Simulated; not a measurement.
A crystal relaxed with r2SCAN in a PAW code has space group Cmmm (No. 65) and a = 7.112 Å, b = 10.160 Å, c = 3.588 Å.

```
atom  site       x       y       z
  Mg    4e  0.2500  0.2500  0.0000
   F    8q  0.2370  0.8707  0.5000
  Xx    2c  0.5000  0.0000  0.5000
   F    4i  0.5000  0.6207  0.0000
   F    4i  0.5000  0.8615  0.0000
  Mg    2d  0.0000  0.0000  0.5000
```

The r2SCAN gap is direct at Γ: 7.19 eV. The HSE06 gap is indirect, 8.556 eV (T to Γ), below the direct gap of 8.562 eV at Γ. Least and direct gap differ so little that the kind isn't settled. With PBE the gap is 6.40 eV and direct, at Γ. Meshes: r2SCAN 4×4×8, HSE06 4×4×4, PBE 4×4×8. r2SCAN's ε∞ is 2.1 along all three axes, to this precision.

**Question.** Which element is Xx?
A. Ca
B. Sr
C. Be
D. Ba

**Answer.** A. Xx is Ca: a 12-atom cell of CaMg3F8 built on the fluorite structure (relaxed group Cmmm). Mg has 8 F at 2.11–2.21 Å; F has 3 Mg at 2.14–2.18 Å and 1 Ca at 2.29 Å; Ca has 8 F at 2.28–2.29 Å; F has 4 Mg at 2.17–2.21 Å; F has 2 Mg at 2.11 Å and 2 Ca at 2.28 Å; Mg has 8 F at 2.14–2.17 Å.

No spin polarisation. The prototype was imposed, so other structures may be more stable.

The meshes of the hybrids are coarse, so their gaps aren't converged to the digits shown.

For a response run the program warns that the ground state's bands aren't all converged, so ε∞ carries an extra error.

Timing: 7 timed runs behind this (inputs of 12 atoms) took 9.8 to 49 s of wall time each (median 21 s), on one NVIDIA H100 GPU, with 2 threads of AMD EPYC 7R13 (Zen 3). Of these: r2SCAN single point, 9.8 s; PBE band structure, 12 s; PBE relaxation, 16 s; r2SCAN relaxation, 21 s; HSE06 single point, 49 s. The times give a sense of scale, and aren't a controlled comparison. The hosts were shared, so the times are rough. The program was a development build.
